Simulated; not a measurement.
## ZnCd₂S₃ polymorphs, one row open

Computed with an electronic-structure code, DFT PBE, scalar-relativistic, plane waves, PAW. All cells share a 420 eV cutoff and Γ-centred k meshes spaced at most about 0.3 Å⁻¹ (2π included). No spin polarisation.

These are static total energies at zero pressure. Rows are sorted by volume; energies count from the lowest form computed. Coordination counts S atoms around Cd and Zn (those within 1.25 times the shortest such distance or 1.15 times the sum of covalent radii).

```
row    form    source  atoms  coordination  V (Å³/atom)  gap on mesh (eV)  ΔE (meV/atom)
  1  Cmc2_1  invented     12    Zn 4, Cd 4         23.9              1.35              0
  2   I-4m2  invented      6    Zn 4, Cd 4         23.9              1.23             11
  3  P6_3mc  invented     12    Zn 4, Cd 4         24.0              1.18              ?
  4  P6_3mc  invented     12    Zn 4, Cd 4         24.0              1.22             24
  5  P6_3mc  invented     12    Zn 4, Cd 4         24.0              1.18             24
```

The cell of row 3:

```
Zn Cd S
1.0
     4.06797    0.00000    0.00000
    -2.03399    3.52297    0.00000
     0.00000    0.00000   20.10306
Zn Cd S
2 4 6
Direct
  0.66667 0.33333 0.33325
  0.33333 0.66667 0.83325
  0.00000 0.00000 0.99712
  0.00000 0.00000 0.49712
  0.33333 0.66667 0.17164
  0.66667 0.33333 0.67163
  0.00000 0.00000 0.12397
  0.00000 0.00000 0.62397
  0.33333 0.66667 0.29898
  0.66667 0.33333 0.79898
  0.66667 0.33333 0.45005
  0.33333 0.66667 0.95005
```

Question: Estimate the missing energy, and say where the row ranks.

Answer: 23 meV/atom, which puts it above row 2 and level, within the accuracy, with row 4. Counting S atoms around Cd and Zn, row 3 and the lowest form (row 1) both have Zn 4, Cd 4.

An observed structure of this formula, if there is one, may be missing.

Kohn–Sham gaps at this level usually fall short of measured ones. Cells relaxed within their symmetry can be saddle points. Some candidate types were left out of the draw beforehand, so a known form may be missing.
